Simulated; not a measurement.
**Relaxing chromium (dhcp)**

These are results of an electronic-structure code, DFT, revPBE, plane waves (420 eV) with PAW, scalar-relativistic, not measurements. (PAW data from PBE, frozen cores regenerated.)

k-point mesh 14×14×4, Fermi-Dirac smearing 0.05 eV, starting moments 1.50 ×4 μB. Cell and atoms relax.

Starting structure:

```
Cr
1.0
     2.56926    0.00000    0.00000
    -1.28463    2.22504    0.00000
     0.00000    0.00000    8.39120
Cr
4
Direct
  0.00000 0.00000 0.00000
  0.00000 0.00000 0.50000
  0.33333 0.66667 0.25000
  0.66667 0.33333 0.75000
```

Problem. The pressure at the start is 1.3 GPa. By how much does the volume change?

Solution. From 11.99 to 12.08 Å³ per atom, 0.8 %. The final cell has a = 2.510 Å, c = 8.862 Å (c/a = 3.531).

Problem. How much energy does the relaxation gain?

Solution. 24.8 meV per atom.

Path of the relaxation (the plane waves are chosen anew near the end, which can shift the energy a little):

```json
{"step": "0", "E − E(final) (meV/atom)": "24.80", "V (Å³/atom)": "11.993", "P (GPa)": "1.31", "max force (eV/Å)": "0.000"}
{"step": "1", "E − E(final) (meV/atom)": "18.52", "V (Å³/atom)": "12.051", "P (GPa)": "0.19", "max force (eV/Å)": "0.000"}
{"step": "2", "E − E(final) (meV/atom)": "10.64", "V (Å³/atom)": "12.068", "P (GPa)": "-0.10", "max force (eV/Å)": "0.000"}
{"step": "3", "E − E(final) (meV/atom)": "3.14", "V (Å³/atom)": "12.210", "P (GPa)": "-2.60", "max force (eV/Å)": "0.000"}
{"step": "4", "E − E(final) (meV/atom)": "0.62", "V (Å³/atom)": "12.023", "P (GPa)": "1.07", "max force (eV/Å)": "0.000"}
{"step": "5", "E − E(final) (meV/atom)": "0.38", "V (Å³/atom)": "12.076", "P (GPa)": "0.01", "max force (eV/Å)": "0.000"}
{"step": "6", "E − E(final) (meV/atom)": "0.38", "V (Å³/atom)": "12.076", "P (GPa)": "0.00", "max force (eV/Å)": "0.000"}
{"step": "7", "E − E(final) (meV/atom)": "0.01", "V (Å³/atom)": "12.076", "P (GPa)": "0.12", "max force (eV/Å)": "0.000"}
{"step": "8", "E − E(final) (meV/atom)": "0.00", "V (Å³/atom)": "12.083", "P (GPa)": "0.00", "max force (eV/Å)": "0.000"}
{"step": "9", "E − E(final) (meV/atom)": "0.00", "V (Å³/atom)": "12.083", "P (GPa)": "0.00", "max force (eV/Å)": "0.000"}
```

Problem. Which magnetic state does it end in?

Solution. non-magnetic.

Time and hardware: the revPBE relaxation behind this (4 atoms in its input) took 1.7 min (wall time) on 2 threads of Arm Neoverse V1. The host was shared, and the program was a development build.
